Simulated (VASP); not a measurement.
SnF3:

```
Sn F
1.0
     3.72500    2.15063    2.50000
    -3.72500    2.15063    2.50000
     0.00000   -4.30126    2.50000
Sn F
2 6
Direct
  0.50000 0.50000 0.50000
  0.00000 0.00000 0.00000
  0.22200 0.59700 0.22200
  0.59700 0.22200 0.22200
  0.22200 0.22200 0.59700
  0.77800 0.77800 0.40300
  0.40300 0.77800 0.77800
  0.77800 0.40300 0.77800
```

The cell was built by a generator and needn't be a form met in nature.

```yaml
Program: VASP 6.6.1
Task: relaxation of cell and atoms
Functional: PBE
Potentials_or_basis: VASP PAW PBE potentials, release 64 (Sn_d, F)
Cutoff: 520 eV
k_mesh: 4 × 4 × 4
Occupations: gaussian, width 0.15 eV
Spin: no spin polarisation
```

At the start: pressure 0.7 GPa; volume 15.02 Å³/atom.

Where does the relaxation end?

Over 19 steps the energy falls by 20.8 meV/atom and the volume is 14.62 Å³/atom (-2.7 %); space group R-3m (No. 166, to 0.05 Å).

Step by step:
```csv
step,energy change (eV),largest force (eV/Å),pressure (GPa),volume (Å³)
1,0.0000,0.6335,0.75,120.17
2,-0.0732,0.2318,-2.54,121.38
3,-0.0732,0.2331,-2.42,121.35
4,-0.1263,0.1407,-0.98,118.04
5,-0.1296,0.0969,0.35,116.26
6,-0.1306,0.1126,-0.04,116.76
7,-0.1365,0.1041,0.25,116.60
8,-0.1455,0.2126,0.79,116.11
9,-0.1454,0.2767,1.29,115.92
10,-0.1469,0.2695,1.19,115.97
11,-0.1510,0.2492,1.00,116.12
12,-0.1571,0.2076,0.60,116.42
13,-0.1623,0.1250,0.02,117.02
14,-0.1623,0.1153,-0.10,117.06
15,-0.1622,0.1061,-0.20,117.14
16,-0.1622,0.1147,-0.07,117.11
17,-0.1623,0.1180,-0.03,117.08
18,-0.1637,0.0880,-0.17,117.05
19,-0.1662,0.0199,-0.42,116.96
```

Final structure:
```
Sn F
1.0
     3.70212    2.13742    2.46347
    -3.70212    2.13742    2.46347
     0.00000   -4.27484    2.46347
Sn F
2 6
Direct
  0.50000 0.50000 0.50000
  0.00000 0.00000 0.00000
  0.20916 0.57685 0.20916
  0.57685 0.20916 0.20916
  0.20916 0.20916 0.57685
  0.79084 0.79084 0.42315
  0.42315 0.79084 0.79084
  0.79084 0.42315 0.79084
```

Cost: the PBE cell relaxation behind this (8 atoms in its input) took 2.4 min on one MPI rank of Intel Xeon 6975P-C (Granite Rapids). Launch command: `mpirun -np 1 vasp_std > vasp.out`. The host was shared, so the time is rough.
